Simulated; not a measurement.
Theory: DFT PBE, scalar-relativistic, plane waves, PAW. Cutoff 420 eV, Γ-centred meshes of about 0.25 Å⁻¹ or finer for metals and 0.3 Å⁻¹ for insulators (2π included), Gaussian smearing. No spin polarisation.

Temperature and zero-point effects are left out.

Two forms of Y2AlGe4 were relaxed alike.

A.

```
CELL_PARAMETERS angstrom
5.90960 0.00000 0.00000
-2.95480 5.11787 0.00000
0.00000 0.00000 4.97920
ATOMIC_POSITIONS crystal
Y 0.33333 0.66667 0.00000
Y 0.66667 0.33333 0.00000
Al 0.00000 0.00000 0.50000
Ge 0.50000 0.00000 0.50000
Ge 0.00000 0.50000 0.50000
Ge 0.50000 0.50000 0.50000
Ge 0.00000 0.00000 0.00000
```

B.

```
CELL_PARAMETERS angstrom
6.16781 0.00000 0.00000
0.00000 6.16781 0.00000
0.00000 0.00000 4.08032
ATOMIC_POSITIONS crystal
Y 0.50000 0.00000 0.50000
Y 0.00000 0.50000 0.50000
Al 0.00000 0.00000 0.50000
Ge 0.76395 0.76395 0.00000
Ge 0.23605 0.23605 0.00000
Ge 0.23605 0.76395 0.00000
Ge 0.76395 0.23605 0.00000
```

Question: Which is lower in energy, and by how much?

Answer: B is lower, by 146 meV/atom. A has space group P6/mmm (No. 191), 21.5 Å³/atom and no gap on its mesh; B has space group P4/mmm (No. 123), 22.2 Å³/atom and no gap. Counting Ge atoms around Al and Y (those within 1.25 times the shortest such distance or 1.15 times the sum of covalent radii; a plus sign parts nearer from farther groups; the shortest distance is added where it is long for a bond), A has Y 6+3, Al 2+6 and B has Y 8, Al 8 from 2.9 Å. In A, Y is surrounded by 6 Ge at 3.02 Å, 3 Ge at 3.41 Å and 3 Y at 3.41 Å; Al has 2 Ge at 2.49 Å and 6 Ge at 2.95 Å; Ge on a site of symmetry mmm is surrounded by 2 Al at 2.95 Å, 4 Ge at 2.95 Å, 4 Y at 3.02 Å and 4 Ge at 3.86 Å; 1 more site not described. In B, Y has 8 Ge at 2.99 Å and 2 Al at 3.08 Å; around Al lie 8 Ge at 2.90 Å and 4 Y at 3.08 Å; Ge is surrounded by 2 Al at 2.90 Å, 2 Ge at 2.91 Å, 4 Y at 2.99 Å and 2 Ge at 3.26 Å. Both come from trial cells of a structure search.

B has imaginary phonons (to 35i cm⁻¹ on its k mesh, which matters in a metal), so it may be a saddle point. A kick in its own cell came back all the same. Other cells relaxed within their symmetry can be saddle points.

Wall time of the runs, where recorded: PBE cell relaxation (2 runs, 7 atoms), 39 s to 4.1 min each on one thread; PBE phonon run, 6.7 min on 3 threads. They ran on Arm Neoverse V2. Launch command of the longest: `dft run input.yaml --threads 3 --pin off --max-ram 7680MiB --backend cpu --events-out ev --progress --plain --runs-dir out`. The times give a sense of scale, and aren't a controlled comparison. The hosts were shared, and the program was a development build.
